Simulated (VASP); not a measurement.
# SnSe₂, vacuum levels of a slab or layer: which settings are enough?

SnSe₂, sheet, 3 atoms in the cell. R2SCAN; PAW potentials Sn_d, Se (PBE set). VASP 6.6.1.

Wanted: face levels within 0.03 eV; gap on the mesh within 0.02 eV; energy within 2 meV/atom.

Crystal: single layer, 1T (octahedral); k-point spacing in the plane (1/Å): 0.25; Dipole correction: yes; Starting cell: layer relaxed first with the same functional.

Face levels: vacuum level at each face, counted from the valence top.

POSCAR of the starting run:
```
SnSe2
1.0
    3.8369161223      0.0000000000      0.0000000000
    5.7553741834      3.3228668340      0.0000000000
    0.0000000000      0.0000000000     18.1484851057
Sn Se
1 2
Direct
    0.0000000000      0.0000000000      0.5000000000
    0.0000000000      0.3333333333      0.5867423669
    0.0000000000      0.6666666667      0.4132576331
```

## Vacuum (Å)

| Vacuum (Å) | Face levels, largest deviation (eV) | Gap on the mesh (eV) | Energy less reference (meV/atom) | SCF iterations |
|---|---|---|---|---|
| 5 | 0.073 | 1.148 | 2.6 | 19 |
| 7 | 0.017 | 1.130 | 0.9 | 23 |
| 9 | 0.005 | 1.129 | 0.1 | 38 |
| 12 | 0.000 | 1.129 | 0.0 | 45 |
| 15 (reference) | 0.000 | 1.129 | 0.0 | 67 |
| 20 | no result | no result | no result | 120 |
| 25 | no result | no result | no result | 120 |

Chosen: 9, the loosest value from which every tighter one stays within half of the tolerance (runs without a result left aside).

## All choices together

| Input | Face levels, largest deviation (eV) | Gap on the mesh (eV) | Energy less reference (meV/atom) |
|---|---|---|---|
| chosen settings | 0.005 | 1.129 | 0.1 |
| reference settings throughout | 0.000 | 1.129 | 0.0 |

The chosen settings stay within the tolerance of the reference run, but the reference itself isn't shown to be converged in: k spacing (1/Å), Smearing SIGMA (eV), Cutoff ENCUT (eV), SCF threshold EDIFF (eV).

Values of the reference run: Face levels: 6.37, 6.37 eV.

## The input

INCAR:
```
SYSTEM = SnSe2
ALGO     = Normal         ! electronic algorithm
AMIN     = 0.01         
DIPOL    = 0.5 0.5 0.5  
EDIFF    = 1E-6           ! SCF threshold, eV
ENCUT    = 310            ! plane-wave cutoff, eV
IDIPOL   = 3            
ISMEAR   = 0              ! smearing method
KPAR     = 4            
LASPH    = .True.         ! aspherical terms in the spheres
LCHARG   = .False.        ! write CHGCAR
LDIPOL   = .True.       
LMIXTAU  = .True.       
LREAL    = .False.        ! projectors in reciprocal space
LVACPOTAV= .True.       
LVHAR    = .True.       
LWAVE    = .False.        ! write WAVECAR
METAGGA  = R2SCAN         ! meta-GGA
NELM     = 120            ! most SCF steps
PREC     = Accurate       ! precision mode
SIGMA    = 0.05           ! smearing width, eV
```

KPOINTS:
```
Automatic mesh
0
Gamma
  14 8 1
  0 0 0
```

POSCAR:
```
SnSe2
1.0
    3.8369161223      0.0000000000      0.0000000000
    5.7553741834      3.3228668340      0.0000000000
    0.0000000000      0.0000000000     12.1484851057
Sn Se
1 2
Direct
    0.0000000000      0.0000000000      0.5000000000
    0.0000000000      0.3333333333      0.6295834451
    0.0000000000      0.6666666667      0.3704165549
```

Commands:
```
cat potpaw_PBE.64/Sn_d/POTCAR potpaw_PBE.64/Se/POTCAR > POTCAR
mpirun -np 4 vasp_std > vasp.out
```

Limits: Band edges are those on the mesh, and even and odd meshes hold different points.

The chosen input took VASP 6.6.1 206 s on 4 cores (AMD EPYC 9R45 (Zen 5)), a shared host.
